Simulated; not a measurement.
# Optical constants of SnS

All numbers below come from DFT LDA, scalar-relativistic, plane waves, PAW. Plane waves to 420 eV; Γ-centred k mesh 12×12×12; Fermi-Dirac smearing of 0.15 eV. No spin polarisation.

Relaxed structure:
```yaml
crystal:
  lattice:
    - [3.55910, 0.00000, 0.00000]
    - [0.00000, 3.55910, 0.00000]
    - [0.00000, 0.00000, 3.55910]
  atoms:
    - { symbol: Sn, position: [0.00000, 0.00000, 0.00000] }
    - { symbol: S, position: [0.50000, 0.50000, 0.50000] }
```

The cell is the ideal cubic caesium chloride prototype; this isn't the usual structure of the compound. In a metal these results depend on the k mesh and the smearing. Spin–orbit coupling is left out, which matters for heavy elements. A semilocal functional can close a gap that the real compound has.

Independent-particle response (no local fields, no excitons) on a 20×20×20 mesh, broadened by 0.1 eV; the Drude term is undamped and its weight carries the smearing above, which sets much of it in a semimetal. The run couldn't bound its error over part or most of this range, so small peaks and near ties are unsure. Light polarised along x. ε₁ lacks the small share of bands above those solved.

(1) Tabulate n, κ, the reflectivity and the absorption coefficient against photon energy.

(2) Where is the highest local maximum of ε₂ between 0.3 and 12 eV?

Answers

(1)
```tsv
E (eV)	n	κ	R	α (10⁵ cm⁻¹)
0.1	0.14	49.28	1.00	5.00
0.5	1.17	8.83	0.94	4.48
0.9	1.61	3.73	0.69	3.41
1.3	2.92	1.54	0.34	2.03
1.7	4.39	1.96	0.47	3.37
2.1	3.65	2.30	0.46	4.89
2.5	4.43	1.77	0.46	4.47
2.9	5.41	3.98	0.62	11.70
3.3	3.14	4.33	0.65	14.48
3.7	2.06	4.20	0.70	15.77
4.1	1.72	3.58	0.66	14.86
4.5	1.30	3.32	0.68	15.16
4.9	1.08	3.00	0.68	14.91
5.3	0.88	2.58	0.66	13.88
5.7	0.78	2.39	0.65	13.81
6.1	0.68	1.99	0.60	12.27
6.5	1.23	1.82	0.41	12.01
6.9	0.81	2.04	0.56	14.25
7.3	0.81	1.71	0.48	12.63
7.7	0.88	1.65	0.44	12.92
8.1	0.95	1.61	0.41	13.23
8.5	0.94	1.83	0.47	15.72
8.9	0.63	1.72	0.55	15.51
9.3	0.63	1.54	0.50	14.48
9.7	0.59	1.49	0.51	14.65
10.1	0.57	1.43	0.49	14.66
10.5	0.48	1.36	0.53	14.50
10.9	0.45	1.28	0.52	14.14
11.3	0.44	1.19	0.50	13.65
11.7	0.41	1.15	0.51	13.65
```

(2) At 3.0 eV, where ε₂ = 43.6.

Cost: 1 run of about 3.3 core-minutes, on Intel Xeon Processor @ 2.50GHz (Skylake/Cascade Lake) (shared hosts).